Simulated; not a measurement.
**Relaxing SbAs3**

Level of theory: DFT PBE, scalar-relativistic, plane waves, PAW. Cutoff 420 eV, Γ-centred k mesh, Gaussian smearing, no spin polarisation in the final step.

The start puts SbAs3 on the anti-Na3As structure type (P6_3/mmc, No. 194), with Sb in place of As, As in place of Na, at a guessed volume.

```yaml
crystal:
  lattice:
    - [5.16858, 0.00000, 0.00000]
    - [-2.58429, 4.47612, 0.00000]
    - [0.00000, 0.00000, 9.02963]
  atoms:
    - { symbol: Sb, position: [0.33333, 0.66667, 0.25000] }
    - { symbol: Sb, position: [0.66667, 0.33333, 0.75000] }
    - { symbol: As, position: [0.00000, 0.00000, 0.25000] }
    - { symbol: As, position: [0.00000, 0.00000, 0.75000] }
    - { symbol: As, position: [0.33333, 0.66667, 0.58330] }
    - { symbol: As, position: [0.66667, 0.33333, 0.08330] }
    - { symbol: As, position: [0.33333, 0.66667, 0.91670] }
    - { symbol: As, position: [0.66667, 0.33333, 0.41670] }
```

Cell and atoms relax at zero pressure; the relaxation can't lower the symmetry of the start. After a coarse first stage the cell is made exact in the group found at 0.06 Å.

Energies over the elements count from the elements' standard structures at the same level, with no empirical corrections.

(1) Describe the relaxed structure.

(2) What are its volume, energy, density and gap?

## Answers

(1) It keeps P6_3/mmc (No. 194). The result has the Na3As structure. Conventional cell: a = 4.948 Å, c = 9.590 Å. Sb has 3 As at 2.86 Å, 6 As at 3.11 Å and 2 As at 3.56 Å; As on Wyckoff site b (2 atoms of the primitive cell) has 3 Sb at 2.86 Å and 6 As at 3.11 Å; around As on Wyckoff site f (4 atoms of the primitive cell) lie 1 As at 2.46 Å.

```xyz
8
Lattice="4.9485 0.0000 0.0000 -2.4742 4.2855 0.0000 0.0000 0.0000 9.5896" Properties=species:S:1:pos:R:3 pbc="T T T"
Sb    0.0000    2.8570    2.3974
Sb    2.4742    1.4285    7.1922
As    0.0000    0.0000    2.3974
As    0.0000    0.0000    7.1922
As    0.0000    2.8570    5.9608
As    2.4742    1.4285    1.1660
As    0.0000    2.8570    8.4236
As    2.4742    1.4285    3.6288
```

(2) The volume per atom is 25.42 Å³, the density is 5.66 g/cm³ and the energy over the elements is 0.52 eV/atom. The gap on the 12×12×4 mesh is 0 eV (a metal).

The final run used a 12×12×4 mesh on its 8-atom cell and 0.10 eV smearing. The k mesh leaves about 4 meV/atom of noise in metals. Spin–orbit coupling is left out. Symmetry constrained the relaxation, so the result can be a saddle point.

Time and hardware: 6 timed runs behind this (inputs of 2 to 8 atoms) took 10 s to 16 min of wall time each (median 39 s), on one thread of Arm Neoverse V1 (where recorded). Among them: PBE single point, 10 s; PBE cell relaxation (3 runs), 59 s to 16 min each. Launch command of the longest: `dft run input.yaml --threads 1 --pin off --max-ram 2560MiB --backend cpu --events-out ev --progress --plain --runs-dir out`. This isn't a like-for-like benchmark. Some hosts were shared with other jobs. The program was a development build.
